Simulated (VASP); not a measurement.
Wanted: the native input for a VASP 6.6.1 run.

| Item | Value |
| --- | --- |
| Task | electron localisation function |
| Functional | PBE |
| Potentials or basis | VASP PAW PBE potentials, release 64 (Pt, Te) |
| Cutoff | 520 eV |
| k mesh | 7 × 7 × 7 |
| Occupations | gaussian, width 0.02 eV |
| Spin | no spin polarisation |
| Further INCAR settings | ALGO = Normal; EDIFF = 1e-07 |

The structure of TePt lies in POSCAR:

```
TePt
1.0
    0.0000000000      3.2450425500      3.2450425500
    3.2450425500      0.0000000000      3.2450425500
    3.2450425500      3.2450425500      0.0000000000
Pt Te
1 1
Direct
    0.0000000000      0.0000000000      0.0000000000
    0.2500000000      0.2500000000      0.2500000000
```

Measurements of this composition are mostly on another form, of space group No. 166.

One way to write it, as run:

INCAR

```
SYSTEM = TePt
PREC = Accurate
ENCUT = 520
EDIFF = 1E-7
ISMEAR = 0
SIGMA = 0.02
LREAL = .FALSE.
LASPH = .TRUE.
NELM = 100
ALGO = Normal
ISIF = 2
LWAVE = .FALSE.
LCHARG = .TRUE.
GGA = PE
LELF = .TRUE.
```

KPOINTS

```
Automatic mesh
0
G
  7 7 7
  0 0 0
```

Potentials or basis: VASP PAW PBE potentials, release 64 (Pt, Te).

Run with:

```bash
$ cat potpaw_PBE.64/Pt/POTCAR potpaw_PBE.64/Te/POTCAR > POTCAR
$ mpirun -np 1 vasp_std > vasp.out
```

Results of the run:

| Quantity | Value |
| --- | --- |
| Pressure | -10.6 GPa |
| Band gap on the k mesh | none (metal or under the smearing width) |

Run time: 16 s on 1 thread of Intel(R) Xeon(R) 6975P-C (Granite Rapids) (shared host), peak memory 0.2 GiB.
